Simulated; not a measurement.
# AlGa3Sb2 polymorphs, one row open

Theory: DFT PBE, scalar-relativistic, plane waves, PAW. Settings: cutoff 420 eV, Γ-centred meshes spaced at most about 0.3 Å⁻¹, and about 0.25 Å⁻¹ or finer for metals (2π included), Gaussian smearing. No spin polarisation.

These are static total energies at zero pressure. Rows are sorted by volume; energies count from the lowest form computed. Coordination counts Sb atoms around Al and Ga (those within 1.25 times the shortest such distance or 1.15 times the sum of covalent radii, 1.27 where that leaves under three; the shortest distance is added where it exceeds 1.18 times the sum of covalent radii; a slash parts the counts of unlike sites). The table shows 5 of 12 forms computed.

```tsv
row	form	source	atoms	coordination	V (Å³/atom)	gap on mesh (eV)	ΔE (meV/atom)
1	P4mm	invented	6	Al 5, Ga 1/5	23.5	0	10
2	P3m1	invented	6	Al 3, Ga 3	23.6	0	0
3	Cmm2	invented	6	Al 2, Ga 2 from 3.1 Å/2+2	25.3	0	92
4	P3m1	invented	6	Al 6 from 4.3 Å, Ga 1/3/4	28.9	0	17
5	P6/mmm	invented	6	Al 2, Ga 2/6 from 3.9 Å	35.6	0	?
```

The cell of row 5:

Space group P6/mmm (No. 191). a = 4.841 Å, b = 4.841 Å, c = 10.528 Å, α = 90.00°, β = 90.00°, γ = 120.00°
```csv
atom,site,symmetry,x,y,z
Al,1a,6/mmm,0.0000,0.0000,0.0000
Ga,2d,-6m2,0.3333,0.6667,0.5000
Ga,1b,6/mmm,0.0000,0.0000,0.5000
Sb,2e,6mm,0.0000,0.0000,0.7569
```

Question: Estimate the missing energy, and say where the row ranks.

Answer: 0.60 eV/atom, which puts it above row 3, the highest in the table. Counting Sb atoms around Al and Ga, row 5 has Al 2, Ga 2/6 from 3.9 Å and the lowest form (row 2) has Al 3, Ga 3.

An observed structure of this formula, if there is one, may be missing.

These runs have no spin–orbit coupling, which can matter for Sb. Cells relaxed within their symmetry can be saddle points. Some structure types and database cells were kept out of the candidates from the start, so a known form may be missing.
